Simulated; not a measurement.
## InSbSeS2: competing structures

Computed with DFT PBE, scalar-relativistic, plane waves, PAW. All cells share a 420 eV cutoff and Γ-centred k meshes spaced at most about 0.3 Å⁻¹ (about 0.25 or finer for metals, 2π included). No spin polarisation.

The zero of energy is the elements' standard structures at the same level; no fitted shifts are applied.

These are static total energies at zero pressure. The comparison covers the computed candidates alone. Weakly bound directions are ill-defined at this level, which has no dispersion term (P3m1, Pmm2), and this can change margins and order among such cells. These runs have no spin–orbit coupling, which can matter for Sb. Kohn–Sham gaps at this level usually fall short of measured ones. The missing spin–orbit coupling can work the other way here. The zero gap of Pmm2 may come from the functional, which often closes small gaps. The reference forms of S and Se are held partly by dispersion forces, which this level lacks.

Invented guesses were relaxed alike, and ends that match in structure were merged. ΔE counts from the first row. Coordination counts S or Se atoms around In and Sb (for each partner element, those within 1.25 times its shortest distance or 1.15 times the sum of covalent radii, where it is the nearest in units of that sum or under 1.3; a plus sign parts groups by distance over the sum of covalent radii; the shortest distance is added where it exceeds 1.18 times the sum of covalent radii). The ends were matched against large subsets of the Crystallography Open Database and the Materials Project, so a missing match doesn't prove that a structure is unreported.

| # | reached from | type and space group | atoms | Å³/atom | coordination | ΔE (meV/atom) | gap on mesh (eV) | in databases |
| --- | --- | --- | --- | --- | --- | --- | --- | --- |
| 1 | LaZnAgAs2 type (P3m1) | P3m1 (No. 156) | 5 | 26.5 | In 6, Sb 3+3 | 0 | 0.43 | no match |
| 2 | SrTaNO2 type (Pmm2) | Pmm2 (No. 25) | 5 | 28.0 | In 5, Sb 4 | 163 | 0.00 | no match |
| 3 | BaTaNO2 type (P4/mmm) | P4/mmm (No. 123) | 5 | 25.9 | In 6, Sb 4 from 3.5 Å | 685 | 0.00 | no match |
| 4 | BaTaNO2 type (P4/mmm) | P4/mmm (No. 123) | 5 | 28.4 | In 4, Sb 4 from 3.4 Å | 968 | 0.00 | no match |

The lowest: Space group P3m1 (No. 156), trigonal, a = 3.872 Å, c = 10.188 Å. In has 3 S at 2.56 Å and 3 S at 2.82 Å; Sb has 3 Se at 2.80 Å and 3 S at 2.99 Å; around Se lie 3 Sb at 2.80 Å; S on its first site has 3 In at 2.56 Å; S on its second site has 3 In at 2.82 Å and 3 Sb at 2.99 Å. Its energy over the elements is −0.327 eV/atom. Whether it is stable depends on the other phases of the system, which aren't compared here. An observed structure of this formula, if there is one, may be missing.

```xyz
5
Lattice="3.8721 0.0000 0.0000 -1.9360 3.3533 0.0000 0.0000 0.0000 10.1883" Properties=species:S:1:pos:R:3 pbc="T T T"
In    0.0000    2.2356   10.0673
Sb    1.9360    1.1178    6.3518
Se    0.0000    0.0000    4.6727
S     1.9360    1.1178    1.1290
S     0.0000    0.0000    8.3442
```

The second: Space group Pmm2 (No. 25), orthorhombic, a = 4.306 Å, b = 5.153 Å, c = 6.302 Å. In is surrounded by 1 S at 2.38 Å, 2 S at 2.62 Å and 2 Se at 2.75 Å; Sb has 2 Se at 2.75 Å and 2 S at 2.83 Å; Se has 2 Sb at 2.75 Å, 2 In at 2.75 Å and 4 S at 3.40 Å; S on its first site is surrounded by 2 In at 2.62 Å, 2 Sb at 2.83 Å, 2 S at 3.25 Å and 4 Se at 3.40 Å; 1 more site not described. Counting S or Se atoms around In and Sb, the first has In 6, Sb 3+3 and the second has In 5, Sb 4. Cells relaxed within their symmetry can be saddle points. Some structure types and database cells were kept out of the candidates from the start, so a known form may be missing.
